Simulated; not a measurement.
**Is this BaTe structure stable?**

The cell was found from a structure generator's guess, not taken from experiment.

All numbers below come from DFT PBE, scalar-relativistic, plane waves, PAW. The final run on the 4-atom cell used 420 eV, a Γ-centred 6×6×4 mesh, 0.02 eV smearing and no spin polarisation.

```
Ba Te
1.0
     4.84902    0.00000    0.00000
    -2.42451    4.19938    0.00000
     0.00000    0.00000    8.60694
Ba Te
2 2
Direct
  0.66667 0.33333 0.75000
  0.33333 0.66667 0.25000
  0.00000 0.00000 0.00000
  0.00000 0.00000 0.50000
```

The zero of energy is the elements' standard structures at the same level; no fitted shifts are applied.

Question: These tests were run: energy against the elements; random kick, then relaxation without symmetry; phonons on a 2×2×1 q mesh. What do they show?

Answer:

```
                                         test                         result
                  energy against the elements                 −1.753 eV/atom
random kick, then relaxation without symmetry                        returns
                    phonons on a 2×2×1 q mesh  no imaginary mode on the mesh
```

It fails none of these tests. Whether a mixture of other phases lies lower isn't tested here.

These runs have no spin–orbit coupling, which can matter for Te. The reference form of Te is held partly by dispersion forces, which this level lacks. The kick test ran on a coarse mesh. The run for the phonons used a 6×6×4 k mesh.

Wall time of the runs, where recorded: PBE single point (4 atoms), 7.6 s; PBE cell relaxation (2 runs, 4 atoms), 13 to 37 s each; PBE phonon run, 9 min. They ran on one thread of Intel Xeon Platinum 8488C (Sapphire Rapids). Launch command: `dft run input.yaml --threads 1 --pin off --max-ram 2560MiB --backend cpu --events-out ev --progress --plain --runs-dir out`. Each time covers all that its run computed. The hosts were shared with other jobs. The program was a development build.
